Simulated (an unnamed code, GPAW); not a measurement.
## A script for CdTe (PBE in single-zeta orbitals)

These are simulated results from GPAW 26.7.0, not measurements. The cell was built from a prototype and was relaxed with r2SCAN in plane waves (unnamed code). It may be hypothetical. It is a single sheet, repeated along a and b, with vacuum along c. All runs are without spin polarisation.

In-plane lattice: a = 4.694 Å, b = 4.694 Å, γ = 120.0°; thickness between the outer nuclei 0.41 Å. Cd has 3 Te at 2.74 Å; Te has 3 Cd at 2.74 Å.

The basis is minimal: single zeta, one radial function for each shell that the log's basis lists. It describes the filled bands fairly and the empty ones poorly.

run.py reads:

```python
import json
from ase import Atoms
from gpaw import GPAW, PW, FermiDirac

atoms = Atoms(['Cd', 'Te'],
              cell=[[4.693619, 0.0, -0.0], [-2.346809, 4.064793, 0.0], [-0.0, 0.0, 24.6]],
              scaled_positions=[[0.333333, 0.666667, 0.325079], [0.666667, 0.333333, 0.341587]],
              pbc=True)
calc = GPAW(mode='lcao', basis='sz(dzp)', h=0.2, xc='PBE', kpts={'size': (6, 6, 1), 'gamma': True},
            occupations=FermiDirac(0.02), maxiter=100, legacy_gpaw=True, txt='gpaw.txt')
atoms.calc = calc
res = {'energy': atoms.get_potential_energy(force_consistent=True)}
res['electrons'] = calc.get_number_of_electrons()
res['k'] = calc.get_ibz_k_points().tolist()
res['levels'] = [calc.get_eigenvalues(kpt=i).tolist() for i in range(len(res['k']))]
points = [[0.0, 0.0, 0.0], [0.5, 0.0, 0.0], [0.333333, 0.333333, 0.0]]
bands = calc.fixed_density(kpts=points, symmetry='off', txt='bands.txt')
res['points'] = [bands.get_eigenvalues(kpt=i).tolist() for i in range(len(points))]
json.dump(res, open('results.json', 'w'))
print('free energy (eV):', round(res['energy'], 5))
```

Command: `python run.py`.

The log gpaw.txt, trimmed of paths, versions and times, then the last line on the terminal. An iter line gives the energy in eV and the logarithms of the changes of orbitals (plane waves alone) and density (c: converged):

```
___ ___ ___ _ _ _
 |   |   |_  | | | |

 | | | | | . | | | |

 |__ |  _|___|_____|  26.7.0
 |___|_|

Input parameters:
  basis: sz(dzp)
  h: 0.2
  kpts: {gamma: True,
         size: (6, 6, 1)}
  maxiter: 100
  mode: lcao
  occupations: {fixmagmom: False,
                name: fermi-dirac,
                width: 0.02}
  xc: PBE

System changes: positions, numbers, cell, pbc, initial_charges, initial_magmoms

Initialize ...

species:
  Cd:
    name:    Cadmium
    Z:       48.0
    valence: 12
    core:    36
    charge:  0.0  # [|e|]
    compensation charges:
      type: gauss
      rc: 0.38  # [Å]
      lmax: 2
    cutoffs:
      filter: 2.12  # [Å]
      core: 2.62  # [Å]
    projectors
    | kind |    occ | energy [eV] | rcut [Å] |

    |------|--------|-------------|----------|

    |   5s |  2.000 |      -5.655 |    1.191 |

    |   5p |  0.000 |      -1.186 |    1.228 |

    |   4d | 10.000 |     -11.739 |    1.164 |

    |    s |        |      21.556 |    1.191 |

    |    p |        |      26.026 |    1.228 |

    |    d |        |      15.473 |    1.164 |

    LCAO basis set for Cd:
      Name: sz(dzp)
      Number of radial functions: 3
      Number of spherical harmonics: 9
        l=0, rc=8.5781 Bohr: 5s-sz confined orbital
        l=1, rc=12.6406 Bohr: 5p-sz confined orbital
        l=2, rc=4.9062 Bohr: 4d-sz confined orbital
      Number of RI-basis functions 0

  Te:
    name:    Tellurium
    Z:       52.0
    valence: 6
    core:    46
    charge:  0.0  # [|e|]
    compensation charges:
      type: gauss
      rc: 0.36  # [Å]
      lmax: 2
    cutoffs:
      filter: 2.09  # [Å]
      core: 3.17  # [Å]
    projectors
    | kind |    occ | energy [eV] | rcut [Å] |

    |------|--------|-------------|----------|

    |   5s |  2.000 |     -15.089 |    1.180 |

    |   5p |  4.000 |      -5.955 |    1.196 |

    |    s |        |      12.123 |    1.180 |

    |    p |        |      21.256 |    1.196 |

    |    d |        |       0.000 |    1.238 |

    LCAO basis set for Te:
      Name: sz(dzp)
      Number of radial functions: 2
      Number of spherical harmonics: 4
        l=0, rc=6.2500 Bohr: 5s-sz confined orbital
        l=1, rc=8.0156 Bohr: 5p-sz confined orbital
      Number of RI-basis functions 0

Reference energy: -336963.801770  # eV

Spin-paired calculation

Convergence criteria:
 Maximum [total energy] change in last 3 cyles: 0.0005 eV / valence electron
 Maximum integral of absolute [dens]ity change: 0.0001 electrons / valence electron
 Maximum integral of absolute [eigenst]ate change: 4e-08 eV^2 / valence electron
 Maximum number of scf [iter]ations: 100
 (Square brackets indicate name in SCF output, whereas a 'c' in
 the SCF output indicates the quantity has converged.)

Symmetries present (total): 1

  ( 1  0  0)
  ( 0  1  0)
  ( 0  0  1)

36 k-points: 6 x 6 x 1 Monkhorst-Pack grid + [1/12,1/12,0.000000]
20 k-points in the irreducible part of the Brillouin zone
       k-points in crystal coordinates                weights
   0:     0.00000000    0.00000000    0.00000000          1/36
   1:     0.00000000    0.16666667    0.00000000          2/36
   2:     0.00000000    0.33333333    0.00000000          2/36
   3:     0.00000000    0.50000000    0.00000000          1/36
   4:     0.16666667   -0.33333333    0.00000000          2/36
   5:     0.16666667   -0.16666667    0.00000000          2/36
   6:     0.16666667    0.00000000    0.00000000          2/36
   7:     0.16666667    0.16666667    0.00000000          2/36
   8:     0.16666667    0.33333333    0.00000000          2/36
   9:     0.16666667    0.50000000    0.00000000          2/36
          ...
  19:     0.50000000    0.50000000    0.00000000          1/36

Wave functions: LCAO
  Diagonalizer: Serial LAPACK
  Atomic Correction: dense with blas
  Data-type: complex

Occupation numbers: Fermi-Dirac:
  width: 0.0200  # eV

Eigensolver
   LCAO using direct dense diagonalizer

Densities:
  Coarse grid: 20*20*124 grid
  Fine grid: 40*40*248 grid
  Total Charge: 0.000000

Density mixing:
  Method: separate
  Backend: msr1
  Linear mixing parameter: 0.05
  old densities: 10
  Width of damping distribution: 1.1
  Damping of long wavelength oscillations: 20

Hamiltonian:
  XC and Coulomb potentials evaluated on a 40*40*248 grid
  Using the PBE Exchange-Correlation functional
  Interpolation: tri-quintic (5. degree polynomial)
  Poisson solver: FastPoissonSolver using
    Stencil: 8*3+1=25 point O(h^6) finite-difference Laplacian
    FFT axes: [np.int64(0), np.int64(1), np.int64(2)]
    FST axes: []

XC parameters: PBE with 2 nearest neighbor stencil

Total number of cores used: 1

Number of atoms: 2
Number of atomic orbitals: 13
Number of bands in calculation: 13
Number of valence electrons: 18
Bands to converge: occupied
Positions:
   0 Cd    -0.000002    2.709863    7.996943    ( 0.0000,  0.0000,  0.0000)
   1 Te     2.346812    1.354930    8.403040    ( 0.0000,  0.0000,  0.0000)

Unit cell:
           periodic     x           y           z      points  spacing
  1. axis:    yes    4.693619    0.000000   -0.000000    20     0.2032
  2. axis:    yes   -2.346809    4.064793    0.000000    20     0.2032
  3. axis:    yes   -0.000000    0.000000   24.600000   124     0.1984

  Lengths:   4.693619   4.693618  24.600000
  Angles:   90.000000  90.000000 119.999996

Effective grid spacing dv^(1/3) = 0.2115

iter:   1    -3.346782        c
iter:   2    -3.317959        c -1.20
iter:   3    -3.102103        c -1.22
iter:   4    -3.097700        c -2.08
iter:   5    -3.097628c       c -3.05
iter:   6    -3.097587c       c -3.38
iter:   7    -3.097586c       c -4.11c

Converged after 7 iterations.

Energy contributions relative to reference atoms: (reference = -336963.801770)

Kinetic:        +30.024909
Potential:      -26.432269
External:        +0.000000
XC:              -6.824684
Entropy (-ST):   -0.000000
Local:           +0.134459
SIC:             +0.000000
--------------------------
Free energy:     -3.097586
Extrapolated:    -3.097586

Showing only first 2 kpts
 Kpt  Band  Eigenvalues  Occupancy
  0     7     -4.60255    2.00000
  0     8     -4.60250    2.00000
  0     9     -3.25571    0.00000
  0    10      0.97281    0.00000

  1     7     -5.21583    2.00000
  1     8     -4.92614    2.00000
  1     9     -2.06474    0.00000
  1    10      0.72482    0.00000

Fermi level: -3.75488

Gap: 1.125 eV
Transition (v -> c):
  (s=0, k=14, n=8, [0.33, 0.33, 0.00]) -> (s=0, k=0, n=9, [0.00, 0.00, 0.00])
Direct/indirect transitions are different
Direct gap: 1.347 eV
Transition at: (s=0, k=0, n=8, [0.00, 0.00, 0.00])

free energy (eV): -3.09759
```

The gap in the log is over the mesh alone; results.json adds the listed points. PBE in single-zeta orbitals gives a gap of 1.13 eV. On the same cell, plane-wave PBE (unnamed code, 6×6×1 k points and the special points) gives a gap of 1.20 eV and r2SCAN a gap of 1.66 eV; on shared hosts these took about 8.4 and 23 core-seconds on the 2-atom cell. Spin-orbit coupling, left out in all these runs, can cut or reorder the gap by tenths of an eV, up to about 1 eV with Pb or Bi.

No spin-orbit coupling is included; it can move band edges with weight on the heavy atoms by tenths of an eV.
